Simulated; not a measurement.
All numbers below come from DFT PBE, scalar-relativistic, plane waves, PAW. All cells share a 420 eV cutoff and Γ-centred k meshes spaced at most about 0.3 Å⁻¹ (about 0.25 or finer for metals, 2π included). No spin polarisation.

These are static total energies at zero pressure.

Question: Order these relaxed structures of YbNb2W3 by energy, lowest first, with the energy over the lowest of them.
A.

Space group P6/mmm (No. 191). a = 5.596 Å, b = 5.596 Å, c = 4.448 Å, α = 90.00°, β = 90.00°, γ = 120.00°
```json
{"atom": "Yb", "site": "1b", "symmetry": "6/mmm", "x": "0.0000", "y": "0.0000", "z": "0.5000"}
{"atom": "Nb", "site": "2d", "symmetry": "-6m2", "x": "0.6667", "y": "0.3333", "z": "0.5000"}
{"atom": "W", "site": "3f", "symmetry": "mmm", "x": "0.0000", "y": "0.5000", "z": "0.0000"}
```

B.

Space group Cmmm (No. 65). a = 5.732 Å, b = 9.664 Å, c = 4.371 Å, α = 90.00°, β = 90.00°, γ = 90.00°
| atom | site | symmetry | x | y | z |
| --- | --- | --- | --- | --- | --- |
| Yb | 2b | mmm | 0.5000 | 0.0000 | 0.0000 |
| Nb | 4f | ..2/m | 0.2500 | 0.2500 | 0.5000 |
| W | 4i | m2m | 0.5000 | 0.3380 | 0.0000 |
| W | 2d | mmm | 0.0000 | 0.0000 | 0.5000 |

Answer: B (0 meV/atom), A (16 meV/atom). Counting all near atoms (those within 1.25 times the shortest distance at each site; a plus sign parts nearer from farther groups; a slash parts the counts of unlike sites): B has Yb 18, Nb 8, W 8/6+6; A has Yb 6+12, Nb 6+6, W 8. Both come from invented guesses. Even the lowest of the cells shown lies +0.38 eV/atom against the elements.

For metals, differences of a few meV/atom aren't resolved. Spin–orbit coupling, which can matter for W, is left out. The 4f shell of Yb is treated without a Hubbard U. Cells relaxed within their symmetry can be saddle points. Some candidate types were left out of the draw beforehand, so a known form may be missing.
